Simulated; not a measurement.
**A plane-wave run on MnO**

The input, for the program (plane waves, PAW):

```yaml
crystal:
  lattice:
    - [3.170849, 0.0, 0.0]
    - [1.586463, -2.739693, 0.0]
    - [0.0, 0.0, 23.419653]
  atoms:
    - { symbol: Mn, position: [0.329464, 0.191627, 0.083712] }
    - { symbol: Mn, position: [0.610103, 0.529161, 0.195886] }
    - { symbol: Mn, position: [0.988369, 0.958412, 0.299557] }
    - { symbol: Mn, position: [0.285912, 0.15618, 0.416955] }
    - { symbol: Mn, position: [0.649713, 0.515465, 0.514125] }
    - { symbol: Mn, position: [0.980682, 0.785477, 0.623784] }
    - { symbol: O, position: [0.626531, 0.52299, 0.02877] }
    - { symbol: O, position: [0.035679, 0.828233, 0.143392] }
    - { symbol: O, position: [0.162167, 0.240545, 0.242086] }
    - { symbol: O, position: [0.621315, 0.653004, 0.364605] }
    - { symbol: O, position: [0.883928, 0.99083, 0.478582] }
    - { symbol: O, position: [0.273209, 0.341164, 0.570453] }
kpoints:
  mp_grid: { grid: [7, 7, 1], shift: [0.0, 0.0, 0.0] }
magnetization:
  spin_polarized: false
scf:
  occupations: { method: fermi_dirac }
  lower_state_search: "off"
  max_iter: 200
hamiltonian:
  pseudopotentials: { kind: paw }
  xc: pbe
basis:
  ecutwfc: 420
  fft_grid_basis: typed
output:
  forces: true
  stress: true
  eigenvalues: true
  populations: true
  elf: true
  write_potential: true
  volumetric_format: npy
  dos:
    e_range: [-12, 8]
    de: 0.05
    projected: { site_lists: { Mn: [Mn], O: [O] } }
    method: { smearing: { sigma: 0.1, scheme: gaussian } }
checkpoint:
  read: saved_state
```

The run starts from an earlier solution of this cell. 

Excerpt of what it printed:

```
Free energy (F): -26782.8572 eV
Harris-Foulkes:  -26782.8572 eV  (|F-HF|=1.59e-8)
Internal energy: -26781.7863 eV  (E = F + TS)
E sigma→0 (E₀):  -26782.3217 eV
Entropy (-TS):   -1.0709 eV (-89.242 meV/atom)
Fermi energy:    6.1127 eV
--- Per-component energies (eV) ---
  E_band       = -2363.3567
  E_kinetic    = 2849.6111
  E_local      = -93987.8440  (includes V_loc(G=0)·N_el)
  E_nonlocal   = 1762.6256
  E_hartree    = 45223.1230
  E_xc         = -1103.9323
  E_vxc        = -1410.1334  (∫ρ·V_xc dr)
  E_paw        = -8756.2281  (= ΣΔE_a)
  E_vpaw       = -2023.8726  (= ΣTr[D̂ρ^β])
  E_aug_tail   = 0.0141  (compensation charges beyond the density's cutoff)
  E_ewald      = 27230.8443
  E_smearing   = -1.0709  (= −TS)
--- Forces (eV/Å), atoms counted from 1 ---
  atom   1  Mn    -0.1557    -0.1571    -3.2315
  atom   2  Mn    -0.5223    -0.1658     0.2191
  atom   3  Mn     0.6412     0.3181     0.5146
  atom   4  Mn    -0.6202     0.4616     0.4956
  atom   5  Mn     0.2513    -3.4994     2.2354
  atom   6  Mn    -0.3306    -0.2522    -0.2915
  atom   7  O      0.0608     0.0804     4.6286
  atom   8  O     -0.1842     0.0069    -0.0260
  atom   9  O      0.3011     0.2107    -0.5653
  atom  10  O      0.3343     0.0510    -0.3956
  atom  11  O     -0.0883     2.8943    -2.5356
  atom  12  O      0.3126     0.0515    -1.0477
--- Stress (GPa, compression-positive) ---
      -18.7738       0.3823       0.8726
        0.3823     -13.8366      -4.1846
        0.8726      -4.1846     -15.9935
  P = ⅓ Tr σ = -16.2013 GPa (-162.013 kbar)
```

Origin: a slab in vacuum, so it need not be a known compound. Caveats: the exchange-correlation potential is rough where the density is thin; no spin polarisation, so a magnetic state may lie lower; the k mesh is coarse if the cell is a metal; atoms or cell far from equilibrium; stress is the mean over slab and vacuum.

Cost: the run behind this (12 atoms in its input) took 57 s of wall time on 2 threads (processor not recorded). The program was a development build.
